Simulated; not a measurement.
# Au/AlN/Ti: conductance against the thickness of the layer, part 4 of 6

How fast does the current through Au/AlN/Ti fall with each added layer? The lower electrode is Au fcc(111), the upper one Ti hcp(0001); the barrier is AlN rock salt(111) (N and N faces). In the first transport cell, after relaxation, the nearest pair of electrode and barrier is Au–N at 2.46 Å, at a slant, at the lower face and Ti–N at 2.11 Å, at a slant, at the upper one. All share a net of side 2.878 Å, which strains the lower electrode by -2.2 %, the upper one by -1.8 % and the barrier by +0.0 %, against typed lattice constants near PBE's. The first steps treat the bulk electrodes alone.

PBE DFT, plane waves, PAW files (the session's first sound run).

So far, transmission at the Fermi level (a spin, zone mean): step 5 (transmission over a wide range of energy) 0.00536. Also channels of the lower lead: step 5 0.806.

**6. Conductance, atomic planes in the barrier 5, gap between the electrodes 7.68 Å**

Level of this step: PBE DFT, plane waves, PAW files; ballistic transmission by layer matching between semi-infinite leads.

System of this step: Au/AlN/Ti. The cell holds 24 atoms: 8 Au, 3 N, 2 Al and 11 Ti. Cell: a = 2.878 Å, b = 2.878 Å, c = 62.657 Å, α = 90.0°, β = 90.0°, γ = 120.0°. Regions: left electrode, 8 atoms (8 Au); barrier, 5 atoms (3 N and 2 Al); right electrode, 11 atoms (11 Ti). Vacuum lies along c.

The conductance needs T(E) within ten thermal energies of the Fermi level, on steps under 1.5 kT, and a finer mesh (36×36), since the current can rest on few wavevectors.

input.yaml

```yaml
crystal:
  lattice:
    - [2.878, 0.0, 0.0]
    - [-1.439, 2.4924211121, 0.0]
    - [0.0, 0.0, 62.6573325427]
  atoms:
    - { symbol: Au, position: [0.66666667, 0.33333333, 0.111718768] }
    - { symbol: Au, position: [0.0, 0.0, 0.1511896447] }
    - { symbol: Au, position: [0.33333333, 0.66666667, 0.1906605213] }
    - { symbol: Au, position: [0.66666667, 0.33333333, 0.230131398] }
    - { symbol: Au, position: [0.0, 0.0, 0.2696022746] }
    - { symbol: Au, position: [0.33333333, 0.66666667, 0.3090731513] }
    - { symbol: Au, position: [0.66666667, 0.33333333, 0.3485440279] }
    - { symbol: Au, position: [0.0, 0.0, 0.3870151847] }
    - { symbol: "N", position: [0.33333333, 0.66666667, 0.4160208376] }
    - { symbol: Al, position: [0.66666667, 0.33333333, 0.4317991902] }
    - { symbol: "N", position: [0.0, 0.0, 0.4522279269] }
    - { symbol: Al, position: [0.33333333, 0.66666667, 0.4699247499] }
    - { symbol: "N", position: [0.66666667, 0.33333333, 0.4889969476] }
    - { symbol: Ti, position: [0.0, 0.0, 0.509653953] }
    - { symbol: Ti, position: [0.66666667, 0.33333333, 0.5480754374] }
    - { symbol: Ti, position: [0.0, 0.0, 0.5858760812] }
    - { symbol: Ti, position: [0.66666667, 0.33333333, 0.6236767251] }
    - { symbol: Ti, position: [0.0, 0.0, 0.6614773689] }
    - { symbol: Ti, position: [0.66666667, 0.33333333, 0.6992780128] }
    - { symbol: Ti, position: [0.0, 0.0, 0.7370786566] }
    - { symbol: Ti, position: [0.66666667, 0.33333333, 0.7748793004] }
    - { symbol: Ti, position: [0.0, 0.0, 0.8126799443] }
    - { symbol: Ti, position: [0.66666667, 0.33333333, 0.8504805881] }
    - { symbol: Ti, position: [0.0, 0.0, 0.888281232] }
kpoints:
  mp_grid: { grid: [12, 12, 1] }
scf:
  occupations: { method: fermi_dirac, width: 0.1 }
  max_iter: 150
hamiltonian:
  xc: pbe
output:
  transmission:
    kmesh: [36, 36]
    e_range: [-0.26, 0.27]
    de: 0.0375
    leads: [[3, 4], [18, 20]]
```

Launch:

```
$ dft run input.yaml --threads 4 --pin off --max-ram 10240MiB --backend cpu --events-out ev --progress --plain --runs-dir out
```

Numbers of over 12 decimals in the logs are rounded to 6 here.

What it wrote:

```text
[...]
Crystal: 24 atoms, lattice volume = 449.453 Å³
Basis set: ecut = 420 eV, 8789 PW (Γ)
Bands: 183, of which v1, the nominal top of the filled ones, is band 153 counted from 1 (152 counted from 0)
Symmetry: 6 space group operations
[...]
k-points: 19 of 144 (time reversal used)
[...]
SCF iter   1: F=—  HF=-134920.809335 eV  |F-HF|=—  |Δ(HF+E_count)|=         —  Δρ=1.24e-2  dr2=5.72e1  ethr=1.77e-3  ⟨swp⟩=6.6  Hψ=12546  notcnv=0
[...]
SCF iter   9: F=-134920.644306 eV  HF=-134920.644306 eV  |F-HF|=2.49e-8  |Δ(HF+E_count)|=   6.59e-8  Δρ=2.61e-6  dr2=8.02e-8  ethr=3.28e-11  ⟨swp⟩=9.0  Hψ=10028  notcnv=0
SCF 1 converged in 9 iterations: F = -134920.644306 eV  dr2 = 8.02e-8
[...]
transmission: 586 of 5842 steps passed
transmission: 1176 of 5842 steps passed
[...]
transmission: 5842 of 5842 steps passed
SCF converged after 9 iterations
Free energy (F): -134920.644306 eV
[...]
Internal energy: -134920.001508 eV  (E = F + TS)
E sigma→0 (E₀):  -134920.322907 eV
Entropy (-TS):   -0.642798 eV (-26.783 meV/atom)
Fermi energy:    11.992179 eV
[...]
--- Band table (eV; the first three rows and the last of 19) ---
  k-point 0: bands = [... 149 lower, 12.1856, 12.1991, 12.1991, 12.2814, 12.3869, 12.4460, 12.5536, 12.6584, ... 26 higher]
  k-point 1: bands = [... 149 lower, 12.0282, 12.1031, 12.1574, 12.1697, 12.1993, 12.3911, 12.4627, 12.4657, ... 26 higher]
  k-point 2: bands = [... 149 lower, 11.8910, 12.0395, 12.0521, 12.0778, 12.1045, 12.1502, 12.2032, 12.2875, ... 26 higher]
  k-point 18: bands = [... 149 lower, 11.8747, 11.8902, 11.8971, 11.9942, 11.9957, 12.1025, 12.1081, 12.1153, ... 26 higher]
--- Transmission ---
  basis      : 61 plane waves across, 46 finite elements along
  points     : 127, standing for a mesh of 36 x 36
  filling    : by the input's occupations and mesh, since the crystals that have channels conduct as metals do. If one of these is a semiconductor, that mesh has misplaced its level
[...]
filled         : 22.2 meV over the level at which it is neutral
    channels       : 7.662037e-1 a spin
    conductance    : 8.2800e14 S/m² at 300 K; may be off by some 0.0 % by where its bands' edges are placed, 3.3 % from the k-mesh, 0.1 % from the distance to neutral
    slowest decay  : 0.0517 /Å at (0.0833, 0.0000)
[...]
filled         : 37.2 meV under the level at which it is neutral
    channels       : 6.342593e-1 a spin
[...]
slowest decay  : 0.0428 /Å at (0.2778, 0.1944)
  junction   : crystal 0 to crystal 1, 14.96 to 40.96 Å
    transmission   : 4.272134e-2 a spin
    conductance    : 4.5686e13 S/m² at 300 K (5.0456e13 on every other point, 4.6563e13 on every other energy)
    error estimate : 1.9 % from the energy spacing and 0.0 % from band edges of the leads and from resonances (wavevectors taken as independent; lower de), 16.1 % from the k-mesh, 17.4 % from the steps of its leads' Hamiltonians or their offsets (lay more layers), 1.1 % from the distance to neutral
    resistance     : 2.0554e-2 Ω µm² beyond half of each lead's own
```

It took 2.9 min on 4 threads of Arm Neoverse V1, shared host; peak memory 2.5 GiB; 10 min of CPU time.

Numbers from this step:

| Item | Value |
| --- | --- |
| free energy | -134920.6443 eV |
| Fermi energy | 11.99 eV |
| transmission at the Fermi level (a spin, zone mean) | 0.04272 |
| channels of the lower lead | 0.7662 |
| channels of the upper lead | 0.6343 |
| potential step in the lower lead | 9.2 meV |
| ballistic conductance of the lower lead | 8.28e14 S/m² |
| ballistic conductance of the upper lead | 6.84e14 S/m² |
| junction conductance | 4.57e13 S/m² |
| error estimates by source, in the log's order | 1.9, 0, 16.1, 17.4, 1.1 % |
| resistance-area product beyond the leads | 0.02055 Ω um² |

One spin. The transmission, zone mean by energy, zero at the Fermi level:

```
energy (eV)  transmission, zone mean
     -0.260                   0.0712
     -0.223                   0.0676
     -0.185                   0.0602
     -0.147                   0.0588
     -0.110                   0.0501
     -0.072                   0.0394
     -0.035                   0.0405
      0.003                   0.0427
      0.040                   0.0407
      0.077                   0.0405
      0.115                   0.0487
      0.152                   0.0396
      0.190                   0.0414
      0.228                   0.0456
      0.265                   0.0552
```

One spin. The open channels, zone mean by energy, zero at the Fermi level:

```
energy (eV)  lower lead  upper lead
     -0.260       0.715       0.491
     -0.223       0.729       0.509
     -0.185       0.729       0.532
     -0.147       0.738       0.591
     -0.110       0.743       0.588
     -0.072       0.766       0.583
     -0.035       0.766       0.583
      0.003       0.766       0.634
      0.040       0.766       0.653
      0.077       0.775       0.731
      0.115       0.771       0.819
      0.152       0.771       0.917
      0.190       0.762        1.07
      0.228       0.762        1.20
      0.265       0.771        1.27
```

Transmission over k1 and k2. At 0.0025 eV from the Fermi level.

Ten even steps from '0' (0.000) to '9' (0.689), each cell a mean:
```
000000000000000000000000000000000000
000000000000000000000000000000000000
000000000000000000000000000000000000
000000000000000000000000000000000000
000000000000000000000000000000000000
000000000000445440000000000000000000
000000000023677764222000000000000000
000000000098232102438600000000000000
000000000099022101120594000000000000
000000000068011000001127600000000000
000000000004332000000033510000000000
000000000000741100000012173000000000
000000000000187211000021099000000000
000000000000004952321133199000000000
000000000000000054333334455000000000
000000000000000000027888600000000000
000000000000000000000000000000000000
000000000000000000000000000000000000
000000000000000000000000000000000000
000000000000000000000000000000000000
000000000000000000000000000000000000
000000000000000000000000000000000000
```
Columns: k1 (b1) from -0.5 to 0.472; rows upwards: k2 (b2) from -0.5 to 0.472.

G = 4.6e13 S/m² (1/G = 0.0219 Ω µm²). The largest error estimate is 17 %, from the leads' potential steps. In the worse lead the potential repeats within 9.2 meV, which the program lets pass, though it still puts 17 % of error on the junction's conductance through them. By hand, Landauer's formula with T at one energy: G = (e²/h) ΣT / A = 3.874e-5 S × 0.0854 / 7.173 Å² = 4.6e13 S/m², with T summed over both spins. The printed value averages T over the Fermi window and is 0.99 times this.

**7. Conductance on a fine mesh, atomic planes in the barrier 7, gap between the electrodes 10.04 Å**

System of this step: Au/AlN/Ti. The cell holds 26 atoms: 8 Au, 4 N, 3 Al and 11 Ti. Its edges and angles: a = 2.878 Å, b = 2.878 Å, c = 65.014 Å, α = 90.0°, β = 90.0°, γ = 120.0°. Regions: left electrode, 8 atoms (8 Au); barrier, 7 atoms (4 N and 3 Al); right electrode, 11 atoms (11 Ti). Vacuum lies along c.

Barrier layers are added or taken out in the middle, and the relaxed faces stay.

input.yaml

```yaml
crystal:
  lattice:
    - [2.878, 0.0, 0.0]
    - [-1.439, 2.4924211121, 0.0]
    - [0.0, 0.0, 65.014450506]
  atoms:
    - { symbol: Au, position: [0.66666667, 0.33333333, 0.1076683713] }
    - { symbol: Au, position: [0.0, 0.0, 0.1457082198] }
    - { symbol: Au, position: [0.33333333, 0.66666667, 0.1837480682] }
    - { symbol: Au, position: [0.66666667, 0.33333333, 0.2217879167] }
    - { symbol: Au, position: [0.0, 0.0, 0.2598277651] }
    - { symbol: Au, position: [0.33333333, 0.66666667, 0.2978676136] }
    - { symbol: Au, position: [0.66666667, 0.33333333, 0.335907462] }
    - { symbol: Au, position: [0.0, 0.0, 0.3729838357] }
    - { symbol: "N", position: [0.33333333, 0.66666667, 0.4009378802] }
    - { symbol: Al, position: [0.66666667, 0.33333333, 0.416144184] }
    - { symbol: "N", position: [0.0, 0.0, 0.4358322708] }
    - { symbol: Al, position: [0.33333333, 0.66666667, 0.4528238672] }
    - { symbol: "N", position: [0.66666667, 0.33333333, 0.4717459293] }
    - { symbol: Al, position: [0.0, 0.0, 0.4891427835] }
    - { symbol: "N", position: [0.33333333, 0.66666667, 0.5075235131] }
    - { symbol: Ti, position: [0.66666667, 0.33333333, 0.5274315927] }
    - { symbol: Ti, position: [0.33333333, 0.66666667, 0.5644600949] }
    - { symbol: Ti, position: [0.66666667, 0.33333333, 0.6008902653] }
    - { symbol: Ti, position: [0.33333333, 0.66666667, 0.6373204357] }
    - { symbol: Ti, position: [0.66666667, 0.33333333, 0.6737506062] }
    - { symbol: Ti, position: [0.33333333, 0.66666667, 0.7101807766] }
    - { symbol: Ti, position: [0.66666667, 0.33333333, 0.746610947] }
    - { symbol: Ti, position: [0.33333333, 0.66666667, 0.7830411174] }
    - { symbol: Ti, position: [0.66666667, 0.33333333, 0.8194712878] }
    - { symbol: Ti, position: [0.33333333, 0.66666667, 0.8559014582] }
    - { symbol: Ti, position: [0.66666667, 0.33333333, 0.8923316287] }
kpoints:
  mp_grid: { grid: [12, 12, 1] }
scf:
  occupations: { method: fermi_dirac, width: 0.1 }
  max_iter: 150
hamiltonian:
  xc: pbe
output:
  transmission:
    kmesh: [36, 36]
    e_range: [-0.26, 0.27]
    de: 0.0375
    leads: [[3, 4], [20, 22]]
```

What it wrote:

```text
[...]
Crystal: 26 atoms, lattice volume = 466.361 Å³
Basis set: ecut = 420 eV, 9121 PW (Γ)
Bands: 188, of which v1, the nominal top of the filled ones, is band 157 counted from 1 (156 counted from 0)
Symmetry: 6 space group operations
[...]
k-points: 19 of 144 (time reversal used)
[...]
SCF iter   1: F=—  HF=-135844.747289 eV  |F-HF|=—  |Δ(HF+E_count)|=         —  Δρ=1.27e-2  dr2=6.44e1  ethr=1.77e-3  ⟨swp⟩=7.6  Hψ=13462  notcnv=0
[...]
SCF iter  11: F=-135844.531305 eV  HF=-135844.531305 eV  |F-HF|=1.09e-8  |Δ(HF+E_count)|=   7.19e-9  Δρ=1.24e-6  dr2=2.05e-8  ethr=3.19e-11  ⟨swp⟩=2.3  Hψ=6508  notcnv=0
SCF 1 converged in 11 iterations: F = -135844.531305 eV  dr2 = 2.05e-8
[...]
transmission: 630 of 6223 steps passed
transmission: 1251 of 6223 steps passed
[...]
transmission: 6223 of 6223 steps passed
SCF converged after 11 iterations
Free energy (F): -135844.531305 eV
[...]
Internal energy: -135843.887688 eV  (E = F + TS)
E sigma→0 (E₀):  -135844.209496 eV
Entropy (-TS):   -0.643616 eV (-24.754 meV/atom)
Fermi energy:    11.974699 eV
[...]
--- Band table (eV; the first three rows and the last of 19) ---
  k-point 0: bands = [... 153 lower, 12.1670, 12.1897, 12.1897, 12.2640, 12.3681, 12.4284, 12.5349, 12.6405, ... 27 higher]
  k-point 1: bands = [... 153 lower, 12.0109, 12.0916, 12.1492, 12.1519, 12.1758, 12.3700, 12.4446, 12.4482, ... 27 higher]
  k-point 2: bands = [... 153 lower, 11.8718, 12.0325, 12.0351, 12.0802, 12.0980, 12.1258, 12.1837, 12.2687, ... 27 higher]
  k-point 18: bands = [... 153 lower, 11.8572, 11.8718, 11.8924, 11.9767, 11.9791, 12.0849, 12.0906, 12.0980, ... 27 higher]
--- Transmission ---
  basis      : 61 plane waves across, 49 finite elements along
  points     : 127, standing for a mesh of 36 x 36
[...]
filled         : 22.0 meV over the level at which it is neutral
    channels       : 7.662037e-1 a spin
[...]
slowest decay  : 0.0517 /Å at (0.0833, 0.0000)
[...]
filled         : 37.2 meV under the level at which it is neutral
    channels       : 6.342593e-1 a spin
[...]
slowest decay  : 0.0428 /Å at (0.2778, 0.1944)
  junction   : crystal 0 to crystal 1, 14.96 to 43.32 Å
    transmission   : 1.332509e-2 a spin
[...]
resistance     : 5.6397e-2 Ω µm² beyond half of each lead's own
```

Run time: 3.2 min. Hardware: 4 threads; peak memory 2.6 GiB; 11 min of CPU time.

This step gave:

- free energy: -135844.5313 eV
- Fermi energy: 11.97 eV
- transmission at the Fermi level (a spin, zone mean): 0.01333
- potential step in the lower lead: 9.1 meV
- junction conductance: 1.73e13 S/m²
- error estimates by source, in the log's order: 0.4, 0.1, 17.3, 22.2, 9.9 %
- resistance-area product beyond the leads: 0.05640 Ω um²

One spin. The transmission, zone mean by energy, zero at the Fermi level:

```
energy (eV)  transmission, zone mean
     -0.260                   0.0209
     -0.223                   0.0229
     -0.185                   0.0246
     -0.147                   0.0256
     -0.110                   0.0267
     -0.072                   0.0258
     -0.035                   0.0172
      0.003                   0.0133
      0.040                   0.0133
      0.077                   0.0171
      0.115                   0.0220
      0.152                   0.0194
      0.190                   0.0133
      0.228                   0.0148
      0.265                   0.0165
```

One spin. Table of open channels, zone mean by energy, zero at the Fermi level:

```
energy (eV)  lower lead  upper lead
     -0.260       0.715       0.491
     -0.223       0.729       0.509
     -0.185       0.729       0.532
     -0.147       0.738       0.591
     -0.110       0.743       0.588
     -0.072       0.766       0.583
     -0.035       0.766       0.583
      0.003       0.766       0.634
      0.040       0.766       0.653
      0.077       0.775       0.731
      0.115       0.771       0.819
      0.152       0.771       0.917
      0.190       0.762        1.07
      0.228       0.762        1.21
      0.265       0.771        1.27
```

Transmission over k1 and k2. At 0.0025 eV from the Fermi level.

Ten even steps from '_' (0.000) to '@' (0.198), each cell a mean:
```
________________________________________________________________________
________________________________________________________________________
________________________________________________________________________
________________________________________________________________________
________________________________________________________________________
________________________::------::______________________________________
____________________..::--****##++::::__..______________________________
____________________****--**==::::++##::**==____________________________
____________________**@@__==@@==--==++##..**%%::________________________
____________________==##__--**________..------**--______________________
______________________::==##@@____________--%%**--..____________________
________________________--====**::__________##++..==::__________________
________________________..++##::::**....__..%%--__@@**__________________
____________________________::%%====@@##==++%%##..@@**__________________
________________________________--..==::--==--==--::--__________________
________________________________________++******--______________________
________________________________________________________________________
________________________________________________________________________
________________________________________________________________________
________________________________________________________________________
________________________________________________________________________
________________________________________________________________________
```
Columns: k1 (b1) from -0.5 to 0.472; rows upwards: k2 (b2) from -0.5 to 0.472.

G = 1.7e13 S/m² (1/G = 0.0577 Ω µm²), 0.38 times the step before of this kind. The largest error estimate is 22 %, from the leads' potential steps. In the worse lead the potential repeats within 9.1 meV, which the program lets pass, though it still puts 22 % of error on the junction's conductance through them.

(Continued in part 5 of 6.)

[Logs are printed without paths, hosts, clocks, repeated set-up lines and the standing remarks that a program may print on its own settings, such as how far it seeks lower states.]

[Hosts, paths, dates, database ids (printed as entryN), source tags and the programs' standing remarks are cut or masked in the printed files.]
